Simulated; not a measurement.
Trial structures of Hf4N2O: starts and ends

Computed with DFT PBE, scalar-relativistic, plane waves, PAW. All cells share a 420 eV cutoff and Γ-centred k meshes spaced about 0.3 Å⁻¹ or finer (0.25 for metals, 2π included). No spin polarisation in the final relaxations.

Each guess was relaxed in cell and atoms at zero pressure, within the symmetry of its start. Temperature and zero-point effects are left out. Coordination counts N or O atoms around Hf (for each partner element, those within 1.25 times its shortest distance or 1.15 times the sum of covalent radii, where it is the nearest in units of that sum or under 1.3; a slash parts the counts of unlike sites).

```tsv
guess	made from	start group	V start (Å³/atom)	end group	V end (Å³/atom)	coordination at the end	gap on mesh (eV)	E over the lowest end (meV/atom)
1	a cell proposed by chemical analogy	R-3m	14.7	R-3m	13.5	Hf 3/6	0	14
2	a cell proposed by chemical analogy	R-3m	14.7	R-3m	13.6	Hf 3/6	0	40
3	a cell proposed by chemical analogy	P-3m1	14.7	P-3m1	13.5	Hf 3/6	0	0
4	Li2MgBr4 type	Cmmm	14.4	?	?	?	?	?
5	a cell proposed by chemical analogy	I4/mmm	14.7	I4/mmm	13.4	Hf 4/5	0	21
6	a cell proposed by chemical analogy	P4/mmm	14.7	P4/mmm	13.4	Hf 4/6	0	62
```

Guess 4 as it starts:

```cif
data_structure
_symmetry_space_group_name_H-M 'Cmmm'
_symmetry_Int_Tables_number 65
_cell_length_a 6.5816
_cell_length_b 9.3026
_cell_length_c 3.2817
_cell_angle_alpha 90.000
_cell_angle_beta 90.000
_cell_angle_gamma 90.000
_cell_volume 200.93
loop_
_atom_site_label
_atom_site_type_symbol
_atom_site_symmetry_multiplicity
_atom_site_Wyckoff_symbol
_atom_site_fract_x
_atom_site_fract_y
_atom_site_fract_z
_atom_site_occupancy
Hf1 Hf 4 h 0.23976 0.00000 0.50000 1
Hf2 Hf 4 i 0.50000 0.74349 0.00000 1
N1 N 4 f 0.25000 0.25000 0.50000 1
O1 O 2 a 0.00000 0.00000 0.00000 1
```

Question: Predict the end of this guess and its energy over the lowest end.

Answer: It ends in space group Cmmm (No. 65), with a = 6.576 Å, b = 8.919 Å, c = 3.198 Å, 13.4 Å³/atom and no gap. It lies 54 meV/atom over the lowest end, above guess 2 and below guess 6. Counting N or O atoms around Hf, this end has Hf 4/5 and the lowest (guess 3) has Hf 3/6.

```
Hf N O
1.0
     3.28778   -4.45958    0.00000
     3.28778    4.45958    0.00000
     0.00000    0.00000    3.19846
Hf N O
4 2 1
Direct
  0.25784 0.25784 0.50000
  0.74216 0.74216 0.50000
  0.74205 0.25795 0.00000
  0.25795 0.74205 0.00000
  0.00000 0.50000 0.50000
  0.50000 0.00000 0.50000
  0.00000 0.00000 0.00000
```

Formation energies are uncorrected and refer to the elements' standard structures at the same level (N₂, O₂ as molecules).

Question: Is the lowest end bound against the elements?

Answer: Yes: its formation energy is −1.62 eV/atom. A negative formation energy is needed for stability but isn't enough: competing phases decide.

The k mesh leaves some 4 meV/atom of noise in the energy of each metallic cell. Spin–orbit coupling, which can matter for Hf, is left out. Cells relaxed within their symmetry can be saddle points. A lower structure may well exist outside this small set. Some structure types and database cells were kept out of the candidates from the start, so a known form may be missing.

Timing: 12 of the runs behind this (PBE cell relaxation; inputs of 7 atoms) needed 53 s to 14 min of wall time each (median 2.7 min), on one thread of Arm Neoverse V1. Launch command: `dft run input.yaml --threads 1 --pin off --max-ram 2560MiB --backend cpu --events-out ev --progress --plain --runs-dir out`. The hosts were shared, and the program was a development build.
